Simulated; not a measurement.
An input (plane waves, PAW) for perovskite-structured CaSnO₃ that has something wrong with it:

```yaml
crystal:
  lattice:
    - [4.0623160223, 0.0, 0.0]
    - [0.0, 4.0623160223, 0.0]
    - [0.0, 0.0, 4.0623160223]
  atoms:
    - { symbol: CAx, position: [0.0, 0.0, 0.0] }
    - { symbol: Sn, position: [0.5, 0.5, 0.5] }
    - { symbol: O, position: [0.0, 0.5, 0.5] }
    - { symbol: O, position: [0.5, 0.5, 0.0] }
    - { symbol: O, position: [0.5, 0.0, 0.5] }
basis:
  ecutwfc: 420
  ecutrho_ratio: 4
kpoints:
  mp_grid: { grid: [8, 8, 8] }
hamiltonian:
  xc: pbe
scf:
  occupations: { method: gaussian, width: 0.05 }
  max_iter: 100
output:
  forces: true
  stress: true
```

Launched as:
```sh
dft run input.yaml --threads 4 --pin off --max-ram 7168MiB --backend cpu --events-out ev --progress --plain --runs-dir out
```

**Question.** What is wrong with it?

**Answer.** An unknown element. Against the sound input: crystal.atoms[0].symbol: "Ca" → "CAx" (the cap on iterations is only a precaution).

What the program printed:

```
Error: YAML parse error: error: line 7 column 17: `CAx` is not an element symbol (H … Og, case-exact)
```

The input was refused before any iteration. Cost: 0.02 s on 4 threads of Arm Neoverse V1, on a shared host, peak memory 0.016 GiB. The run before the change (PBE, 420 eV, 8×8×8 mesh) gave:

| run | P (GPa) | gap on the mesh (eV) | cell moment (μB) | largest force component (eV/Å) |
| --- | --- | --- | --- | --- |
| sound | 0.0 | 1.40 | – | 0.000 |

The compound is reported in the structure type of the start. The ideal cubic cell shuts out tilts of the octahedra, which such structures often take.

Of that run: Semilocal functionals underestimate band gaps, commonly by a third or more.
